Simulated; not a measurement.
Theory: DFT PBE, scalar-relativistic, plane waves, PAW. Settings: cutoff 420 eV, Γ-centred meshes spaced at most about 0.3 Å⁻¹, and about 0.25 Å⁻¹ or finer for metals (2π included), Gaussian smearing. No spin polarisation.

These are static total energies at zero pressure.

Two relaxed structures of Hf4N2O:

A.

```xyz
7
Lattice="3.1788 0.0000 0.0000 -1.5894 2.7529 0.0000 0.0000 0.0000 10.7958" Properties=species:S:1:pos:R:3 pbc="T T T"
Hf    1.5894    0.9176    9.3157
Hf    1.5894    0.9176    4.1129
Hf    0.0000    1.8353    1.4802
Hf    0.0000    1.8353    6.6829
N     0.0000    0.0000    8.0168
N     0.0000    0.0000    2.7790
O     0.0000    0.0000    0.0000
```

B.

```xyz
7
Lattice="-2.2862 2.2862 4.4735 2.2862 -2.2862 4.4735 2.2862 2.2862 -4.4735" Properties=species:S:1:pos:R:3 pbc="T T T"
Hf    0.0000    0.0000    6.6395
Hf    0.0000    0.0000    2.3075
Hf    0.0000    2.2862    0.0000
Hf    2.2862    0.0000    0.0000
N     2.2862    0.0000    2.2367
N     0.0000    2.2862    2.2367
O     0.0000    0.0000    0.0000
```

Question: Which form is favoured at zero pressure, and by what margin per atom?

Answer: A is lower, by 21 meV/atom. A has space group P-3m1 (No. 164), 13.5 Å³/atom and no gap on its mesh; B has space group I4/mmm (No. 139), 13.4 Å³/atom and no gap. Counting N or O atoms around Hf (for each partner element, those within 1.25 times its shortest distance or 1.15 times the sum of covalent radii, where it is the nearest in units of that sum or under 1.3; a slash parts the counts of unlike sites), A has Hf 3/6 and B has Hf 4/5. In A, Hf on its first site has 3 N at 2.25 Å, 3 O at 2.36 Å and 9 Hf at 3.18–3.21 Å; N has 6 Hf at 2.25–2.27 Å; around O lie 6 Hf at 2.36 Å; 1 more site not described. In B, around Hf on a site of symmetry 4mm lie 4 N at 2.29 Å, 1 O at 2.31 Å and 12 Hf at 3.15–3.25 Å; N has 6 Hf at 2.24–2.29 Å; O is surrounded by 6 Hf at 2.29–2.31 Å; 1 more site not described. Both come from invented guesses.

The k mesh leaves some 4 meV/atom of noise in the energy of each metallic cell. Spin–orbit coupling, which can matter for Hf, is left out. Cells relaxed within their symmetry can be saddle points.
